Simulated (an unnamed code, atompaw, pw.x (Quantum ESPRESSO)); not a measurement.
From atom to crystal: PAW (atompaw) potential for palladium (Pd)

atompaw 4.2.0.5 input, output lines left out:

```
Pd 46
LDA-PW scalarrelativistic loggrid 1500 logderivrange -9 5 351
5 5 4 0 0 0
5 0 1
5 1 0
4 2 9
0 0 0
c
c
c
v
v
c
c
v
v
c
v
2
2.35 1.75 1.60 1.80
n
n
y
1.8
n
custom rrkj vanderbiltortho sinc
bessel
1.50
1.50
1.80
1.64
1.90
2.35
```

Crystal test: fcc Pd in pw.x 7.5, no spin, 15³ k-points, Fermi–Dirac smearing 0.01 Ry, cutoffs 85/850 Ry. The reference is all-electron LAPW (unnamed code) with the same functional, mesh and smearing; V0 and B0 come from Birch–Murnaghan fits to the pressures at five volumes. Errors are pseudo minus all-electron; Δ is the rms difference of the E(V) curves that follow from these fits, minima aligned, over ±6 % about the mean V0. Mesh and smearing are coarse, so the numbers serve the comparison and aren't converged zero-temperature values; the lattice is a test structure that the element need not adopt.

All-electron: a0 = 3.842 Å (V0 = 14.18 Å³/atom), B0 = 225.1 GPa.

Q: How far does the potential miss the all-electron equation of state?

A: mean pressure error (GPa): +1.74; a0 (Å): 3.852; a0 error (%): +0.26; B0 error (%): -0.4; Δ (meV/atom): 5.4.

```csv
V (Å³/atom),P all-electron (GPa),P pseudo (GPa)
13.521,12.20,14.38
13.877,5.18,7.12
14.233,-0.81,0.91
14.589,-5.91,-4.39
14.945,-10.25,-8.90
```

Q: At the middle volume, how do free energy and pressure move when the wave cutoff is lowered (ecutrho held at 850 Ry)?

A:

| cutoff (Ry) | shift of F (meV/atom) | shift of P (GPa) |
| --- | --- | --- |
| 38 | +226.8 | -7.67 |
| 51 | +21.1 | -0.42 |
| 68 | +7.7 | -0.43 |

The run at the middle volume (120 k-points, 10 iterations) took about 36 s on one core of a shared host (AMD EPYC 7R13 Processor, 48 threads, 185 GiB, load 20).
